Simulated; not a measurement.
Input for the program (plane-wave DFT, PAW):

```yaml
crystal:
  lattice:
    - [4.0415675737, 0.0, 0.0]
    - [0.0, 4.0415675737, 0.0]
    - [0.0, 0.0, 30.0]
  atoms:
    - { symbol: Zn, position: [0.0, 0.0, 0.5] }
    - { symbol: Zn, position: [0.5, 0.5, 0.5] }
    - { symbol: O, position: [0.0, 0.5, 0.5179353756] }
    - { symbol: O, position: [0.5, 0.0, 0.4820646244] }
  periodic: [true, true, false]
basis:
  ecutwfc: 420
kpoints:
  mp_grid: { grid: [8, 8, 1] }
  band_path:
    path:
      - [0, 0, 0]
      - [0.5, 0, 0]
      - [0.5, 0.5, 0]
      - [0, 0.5, 0]
      - [0, 0, 0]
      - [0.5, 0.5, 0]
    npoints: 8
hamiltonian:
  xc: pbe
  dispersion: d3bj
scf:
  occupations: { method: gaussian, width: 0.02 }
output:
  forces: true
  stress: true
  eigenvalues: true
  write_density: true
  write_potential: true
  elf: true
  volumetric_format: npy
relax:
  adjacent_minimum: "off"
  f_tol: 0.01
  max_steps: 40
```

Run as
```bash
dft run input.yaml --threads 2 --pin off --max-ram 5120MiB --backend cpu --events-out ev --progress --plain --runs-dir out
```

Level of theory: DFT PBE+D3(BJ), scalar-relativistic, plane waves, PAW.

From the run's log, abridged:

```
Warning: output.stress: scf.convergence.dr2_threshold = 1e-7 eV (the SCF's general default) is looser than the 4e-10 eV advised for a printed stress (1e-10 eV for each atom of the cell: 4). ...
Pseudopotentials: kind: paw
Pseudopotential: Zn, paw, valence charge 12, recommended cutoff 420 eV (normal)
Pseudopotential: O, paw, valence charge 6, recommended cutoff 420 eV (normal)
Functional definition: PBE
Crystal: 4 atoms, lattice volume = 490.028 Å³
Basis set: ecut = 420 eV, 9605 PW (Γ), exchange–correlation on 60×60×432 points (8 copies of the dense FFT grid, shifted against one another)
Bands: 22, of which v1, the nominal top of the filled ones, is band 18 counted from 1 (17 counted from 0)
Symmetry: 16 space group operations
Space group: P4/nmm (ITA 129), of the structure as read, at distance tolerance 7.9e-5 Å
k-points: 15 of 64
Initial density: superposition of atomic densities (neutral atoms: chi_scale 0, normalization atom), corrected by the library's trained network
Initial wavefunctions: pseudopotential atomic-orbital guess
Functional: x = pbe(κ = 0.804, μ = 0.21951497), c = pbe(β = 0.06672455)
SCF iter   1: F=—  HF=-7772.478016 eV  |F-HF|=—  |Δ(HF+E_count)|=         —  Δρ=1.16e-3  dr2=3.84e-3  ethr=1.77e-3  ⟨swp⟩=10.9  Hψ=2313  notcnv=0
SCF iter   2: F=—  HF=-7772.478630 eV  |F-HF|=—  |Δ(HF+E_count)|=   6.14e-4  Δρ=4.38e-4  dr2=6.36e-4  ethr=1.07e-5  ⟨swp⟩=3.5  Hψ=1007  notcnv=0
SCF iter   3: F=—  HF=-7772.479280 eV  |F-HF|=—  |Δ(HF+E_count)|=   6.50e-4  Δρ=2.36e-4  dr2=2.13e-4  ethr=1.77e-6  ⟨swp⟩=3.4  Hψ=740  notcnv=0
SCF iter   4: F=—  HF=-7772.479430 eV  |F-HF|=—  |Δ(HF+E_count)|=   1.51e-4  Δρ=6.78e-5  dr2=2.32e-5  ethr=5.92e-7  ⟨swp⟩=3.8  Hψ=841  notcnv=0
SCF iter   5: F=-7772.479443 eV  HF=-7772.479443 eV  |F-HF|=1.14e-7  |Δ(HF+E_count)|=   1.28e-5  Δρ=2.07e-5  dr2=2.07e-6  ethr=6.45e-8  ⟨swp⟩=2.5  Hψ=657  notcnv=0
SCF iter   6: F=-7772.479443 eV  HF=-7772.479444 eV  |F-HF|=6.05e-7  |Δ(HF+E_count)|=   7.05e-7  Δρ=1.72e-5  dr2=9.70e-7  ethr=5.76e-9  ⟨swp⟩=15.0  Hψ=3992  notcnv=0
SCF 1 converged in 6 iterations: F = -7772.479443 eV  dr2 = 9.70e-7
relax step   1: F+E_penalty+E_count = -7772.47944307 eV  Δ(F+E_penalty+E_count) = +0.000e0 eV  max|allowed force component| = 5.449e-1 eV/Å  Δτ_max = 0.0000 Å  (6 SCF iters, dr2 threshold 2.50e-6 eV, accepted)
Initial density: handed on by an earlier stage of this run
Initial wavefunctions: those handed on with the density
SCF iter   1: F=—  HF=-7772.542464 eV  |F-HF|=—  |Δ(HF+E_count)|=         —  Δρ=2.92e-3  dr2=2.69e-2  ethr=7.87e-5  ⟨swp⟩=2.8  Hψ=1415  notcnv=0
SCF iter   2: F=—  HF=-7772.535485 eV  |F-HF|=—  |Δ(HF+E_count)|=   6.98e-3  Δρ=1.44e-3  dr2=6.48e-3  ethr=7.47e-5  ⟨swp⟩=3.1  Hψ=663  notcnv=0
SCF iter   3: F=—  HF=-7772.534338 eV  |F-HF|=—  |Δ(HF+E_count)|=   1.15e-3  Δρ=8.07e-4  dr2=1.99e-3  ethr=1.80e-5  ⟨swp⟩=2.8  Hψ=701  notcnv=0
SCF iter   4: F=—  HF=-7772.533865 eV  |F-HF|=—  |Δ(HF+E_count)|=   4.73e-4  Δρ=1.19e-4  dr2=3.69e-5  ethr=5.52e-6  ⟨swp⟩=2.6  Hψ=677  notcnv=0
SCF iter   5: F=-7772.533856 eV  HF=-7772.533855 eV  |F-HF|=1.40e-6  |Δ(HF+E_count)|=   9.75e-6  Δρ=4.71e-5  dr2=5.48e-6  ethr=5.15e-8  ⟨swp⟩=19.4  Hψ=4532  notcnv=0
SCF 2 converged in 5 iterations: F = -7772.533856 eV  dr2 = 5.48e-6
relax step   2: F+E_penalty+E_count = -7772.53385619 eV  Δ(F+E_penalty+E_count) = -5.441e-2 eV  max|allowed force component| = 3.644e-1 eV/Å  Δτ_max = 0.0601 Å  (5 SCF iters, dr2 threshold 1.86e-5 eV, accepted)
SCF iter   1: F=—  HF=-7772.619977 eV  |F-HF|=—  |Δ(HF+E_count)|=         —  Δρ=5.50e-3  dr2=1.01e-1  ethr=2.93e-3  ⟨swp⟩=5.4  Hψ=1188  notcnv=0
SCF iter   2: F=—  HF=-7772.591819 eV  |F-HF|=—  |Δ(HF+E_count)|=   2.82e-2  Δρ=2.76e-3  dr2=2.38e-2  ethr=2.81e-4  ⟨swp⟩=3.8  Hψ=850  notcnv=0
SCF iter   3: F=—  HF=-7772.586870 eV  |F-HF|=—  |Δ(HF+E_count)|=   4.95e-3  Δρ=1.49e-3  dr2=7.20e-3  ethr=6.61e-5  ⟨swp⟩=2.6  Hψ=678  notcnv=0
SCF iter   4: F=—  HF=-7772.585312 eV  |F-HF|=—  |Δ(HF+E_count)|=   1.56e-3  Δρ=2.15e-4  dr2=1.21e-4  ethr=2.00e-5  ⟨swp⟩=3.5  Hψ=814  notcnv=0
SCF iter   5: F=—  HF=-7772.585285 eV  |F-HF|=—  |Δ(HF+E_count)|=   2.65e-5  Δρ=9.15e-5  dr2=2.15e-5  ethr=3.36e-7  ⟨swp⟩=2.7  Hψ=692  notcnv=0
SCF iter   6: F=-7772.585294 eV  HF=-7772.585292 eV  |F-HF|=1.80e-6  |Δ(HF+E_count)|=   7.19e-6  Δρ=2.56e-5  dr2=1.65e-6  ethr=2.30e-8  ⟨swp⟩=18.8  Hψ=4381  notcnv=0
SCF iter   7: F=-7772.585294 eV  HF=-7772.585294 eV  |F-HF|=7.40e-8  |Δ(HF+E_count)|=   2.11e-6  Δρ=2.79e-6  dr2=2.97e-8  ethr=4.59e-9  ⟨swp⟩=11.9  Hψ=3233  notcnv=0
SCF 3 converged in 7 iterations: F = -7772.585294 eV  dr2 = 2.97e-8
relax step   3: F+E_penalty+E_count = -7772.58529449 eV  Δ(F+E_penalty+E_count) = -5.144e-2 eV  max|allowed force component| = 8.627e-2 eV/Å  Δτ_max = 0.1189 Å  (7 SCF iters, dr2 threshold 8.30e-6 eV, accepted)
SCF iter   1: F=—  HF=-7772.596474 eV  |F-HF|=—  |Δ(HF+E_count)|=         —  Δρ=2.41e-3  dr2=1.98e-2  ethr=5.71e-4  ⟨swp⟩=3.9  Hψ=1025  notcnv=0
SCF iter   2: F=—  HF=-7772.591043 eV  |F-HF|=—  |Δ(HF+E_count)|=   5.43e-3  Δρ=1.27e-3  dr2=5.11e-3  ethr=5.49e-5  ⟨swp⟩=3.9  Hψ=853  notcnv=0
SCF iter   3: F=—  HF=-7772.589999 eV  |F-HF|=—  |Δ(HF+E_count)|=   1.04e-3  Δρ=7.21e-4  dr2=1.70e-3  ethr=1.42e-5  ⟨swp⟩=2.3  Hψ=674  notcnv=0
SCF iter   4: F=—  HF=-7772.589596 eV  |F-HF|=—  |Δ(HF+E_count)|=   4.03e-4  Δρ=9.78e-5  dr2=2.26e-5  ethr=4.72e-6  ⟨swp⟩=3.3  Hψ=774  notcnv=0
SCF iter   5: F=—  HF=-7772.589699 eV  |F-HF|=—  |Δ(HF+E_count)|=   1.03e-4  Δρ=4.44e-5  dr2=5.33e-6  ethr=6.26e-8  ⟨swp⟩=2.9  Hψ=713  notcnv=0
SCF iter   6: F=—  HF=-7772.589700 eV  |F-HF|=—  |Δ(HF+E_count)|=   8.64e-7  Δρ=1.57e-5  dr2=6.84e-7  ethr=1.48e-8  ⟨swp⟩=2.5  Hψ=647  notcnv=0
SCF iter   7: F=-7772.589701 eV  HF=-7772.589701 eV  |F-HF|=5.18e-8  |Δ(HF+E_count)|=   5.59e-7  Δρ=3.66e-6  dr2=3.91e-8  ethr=1.29e-9  ⟨swp⟩=15.9  Hψ=3487  notcnv=0
SCF 4 converged in 7 iterations: F = -7772.589701 eV  dr2 = 3.91e-8
relax step   4: F+E_penalty+E_count = -7772.58970072 eV  Δ(F+E_penalty+E_count) = -4.406e-3 eV  max|allowed force component| = 3.128e-4 eV/Å  Δτ_max = 0.0536 Å  (7 SCF iters, dr2 threshold 4.65e-7 eV, accepted)
SCF iter   1: F=—  HF=-7772.589681 eV  |F-HF|=—  |Δ(HF+E_count)|=         —  Δρ=3.53e-6  dr2=3.66e-8  ethr=1.01e-10  ⟨swp⟩=1.0  Hψ=1020  notcnv=0
SCF iter   2: F=-7772.589701 eV  HF=-7772.589701 eV  |F-HF|=2.37e-8  |Δ(HF+E_count)|=   2.01e-5  Δρ=1.70e-6  dr2=9.96e-9  ethr=1.01e-10  ⟨swp⟩=13.3  Hψ=3272  notcnv=0
SCF 5 converged in 2 iterations: F = -7772.589701 eV  dr2 = 9.96e-9
relax step   5: F+E_penalty+E_count = -7772.58970074 eV  Δ(F+E_penalty+E_count) = -1.382e-8 eV  max|allowed force component| = 3.532e-4 eV/Å  Δτ_max = 0.0000 Å  (2 SCF iters, accepted)
WARN: The output density's exchange-correlation potential varies sharply where the density is thin. Do not read a vacuum level from v_tot or v_xc, or from such a field of the output density. On a cell that repeats whose density bears no net charge and no dipole along the vacuum's axis use v_es (v_loc + v_h of the components); under efield.dipole_correction with no amplitude use v_es + v_field, which holds any external_charges[].barrier, or the levels of the report's work_function block, which leave it out; under a non-zero efield.amplitude the vacuum is tilted and has no level; on a cell that repeats and bears such a dipole with no correction it is tilted too, and efield.dipole_correction wi ...
SCF converged after 2 iterations
Free energy (F): -7772.589701 eV
Harris-Foulkes:  -7772.589701 eV  (|F-HF|=2.37e-8)
Internal energy: -7772.589701 eV  (E = F + TS)
E sigma→0 (E₀):  -7772.589701 eV
Fermi energy:    -4.489517 eV
--- Per-component energies (eV) ---
  E_band       = -389.328937
  E_kinetic    = 607.212278
  E_local      = -53705.032346  (includes V_loc(G=0)·N_el)
  E_nonlocal   = 1335.138576
  E_hartree    = 26270.475850
  E_xc         = -417.769497
  E_vxc        = -286.797335  (∫ρ·V_xc dr)
  E_paw        = -3980.948671  (= ΣΔE_a)
  E_vpaw       = -880.803926  (= ΣTr[D̂ρ^β])
  E_aug_tail   = 0.004035  (compensation charges beyond the density's cutoff)
  E_ewald      = 22118.698578
  E_disp       = -0.368503  (pairwise vdW)
  E_smearing   =  0.000000  (= −TS)
--- Forces (eV/Å), atoms counted from 1 ---
  atom   1  Zn     0.00000000     0.00000000     0.00000000
  atom   2  Zn     0.00000000     0.00000000     0.00000000
  atom   3  O      0.00000000     0.00000000    -0.00035320
  atom   4  O      0.00000000     0.00000000     0.00035320
--- 2D stress c σ (N/m, compression-positive) ---
       -2.638295       0.000000       0.000000
        0.000000      -2.638295       0.000000
        0.000000       0.000000       0.000000
  P = ½ c Tr σ = -2.6383 N/m
--- Band table (eV; the first three rows and the last of 15) ---
  k-point 0: bands = ["-22.8463", "-21.8574", "-10.7021", "-10.6350", "-10.6350", "-10.4834", "-10.4004", "-10.4004", "-10.3137", "-10.0033", "-9.7331", "-9.7199", "-9.2800", "-9.2800", "-7.5089", "-6.8607", "-6.8607", "-6.4724", "-3.8634", "-1.1092 (-1.1092°)", "-0.8498", "-0.0799"]
  k-point 1: bands = ["-22.7938", "-21.8741", "-10.7447", "-10.7209", "-10.6215", "-10.5844", "-10.4416", "-10.4361", "-10.3214", "-10.1136", "-9.9147", "-9.9091", "-9.0768", "-9.0015", "-7.3031", "-7.1380", "-6.9029", "-6.3595", "-3.4354", "-0.8360 (-0.8360°)", "-0.7607", "0.0718"]
  k-point 2: bands = ["-22.6481", "-21.9327", "-11.0389", "-10.9293", "-10.7914", "-10.5414", "-10.5073", "-10.4178", "-10.4111", "-10.3216", "-10.1151", "-10.1132", "-8.6999", "-8.5398", "-7.5015", "-7.0371", "-6.9338", "-6.2752", "-2.4730", "-0.5711 (-0.5711°)", "-0.1425", "0.5142"]
  k-point 14: bands = ["-22.0577", "-22.0577", "-12.1985", "-12.1985", "-11.2488", "-11.2488", "-10.7874", "-10.7874", "-10.2172", "-10.2172", "-10.2034", "-10.2034", "-8.8939", "-8.8939", "-6.3253", "-6.3253", "-5.1159", "-5.1159", "0.5720", "0.5720", "1.6152", "1.6152"]
  ° read free of the cell's end (the report's vacuum.weakly_bound_levels)
--- Relaxed structure (5 steps of the walk, 5 accepted, 0 SCFs on fresh bases) ---
  F+E_penalty+E_count = -7772.58970074 eV   max|allowed force component| = 3.532e-4 eV/Å
  cell:  # Å, volume = 490.0281 Å³
    - [4.0415675737, 0.0, 0.0]
    - [0.0, 4.0415675737, 0.0]
    - [0.0, 0.0, 30.0]
  atoms:
    - { symbol: Zn, position: [0.0, 0.0, 0.5] }
    - { symbol: Zn, position: [0.5, 0.5, 0.5] }
    - { symbol: O, position: [0.0, 0.5, 0.51018389] }
    - { symbol: O, position: [0.5, 0.0, 0.48981610] }
```

The relaxation met its thresholds.

Time: 37 s on 2 threads of Intel(R) Xeon(R) Platinum 8375C CPU @ 2.90GHz (Ice Lake), with other jobs on the host, peak memory 0.73 GiB.